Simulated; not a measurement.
Set up this calculation, as the native input.

* Task: single point
* Functional: PBE
* Potentials or basis: all-electron LAPW, scalar-relativistic
* Cutoff: 478 eV (chosen from the basis error)
* Basis error allowed: 0.002 eV/atom
* k mesh: 8 × 8 × 1
* Occupations: fermi-dirac, width 0.05 eV
* Spin: collinear spin, ferromagnetic start
* Starting moments: [3.0, 0.0, 0.0] μB

Sheet: FeO2, a sheet with vacuum.

```xyz
3
Lattice="3.5844 0.0000 0.0000 0.0000 3.5844 0.0000 0.0000 0.0000 23.8000" Properties=species:S:1:pos:R:3 pbc="T T T"
Fe    0.0000    0.0000    7.0001
O     1.7922    0.0000    7.0001
O     0.0000    1.7922    7.0001
```

The cell was built by a generator and needn't be a form met in nature.

The input as run:

input.yaml

```yaml
crystal:
  lattice:
    - [3.58437, 0.0, 0.0]
    - [0.0, 3.58437, 0.0]
    - [0.0, 0.0, 23.8]
  atoms:
    - { symbol: Fe, position: [0.0, 0.0, 0.29412], spin: 3.0 }
    - { symbol: O, position: [0.5, 0.0, 0.29412] }
    - { symbol: O, position: [0.0, 0.5, 0.29412] }
kpoints:
  mp_grid: { grid: [8, 8, 1] }
scf:
  occupations: { method: fermi_dirac, width: 0.05 }
hamiltonian:
  xc: pbe
  pseudopotentials: { kind: all_electron, lapw: { basis_error: 0.002 } }
magnetization:
  spin_polarized: true
output:
  forces: true
  stress: true
  eigenvalues: true
```

Potentials or basis: all-electron LAPW, scalar-relativistic.

Run with:

```bash
$ dft run input.yaml --threads 4 --pin off --max-ram 16384MiB --backend cpu --events-out ev --progress --plain --runs-dir out
```

It gave:

| Property | Result |
| --- | --- |
| Band gap on the k mesh | none (metal or under the smearing width) |
| Net moment | 4.15 μB per cell |
| Absolute moment | 4.17 μB per cell |
| Site moments | Fe +2.80; O +0.45 μB |
| Work function | 5.33 eV |

Caveat: semilocal functionals often make such compounds metallic where correlation or magnetic order opens a gap, which also shifts bond lengths; only a ferromagnetic start was run, and an antiferromagnetic order may lie lower in energy.

It took 48 s on 4 threads of AMD EPYC 7R43 64-Core Processor (Zen 3) (shared host), peak memory 1.6 GiB.
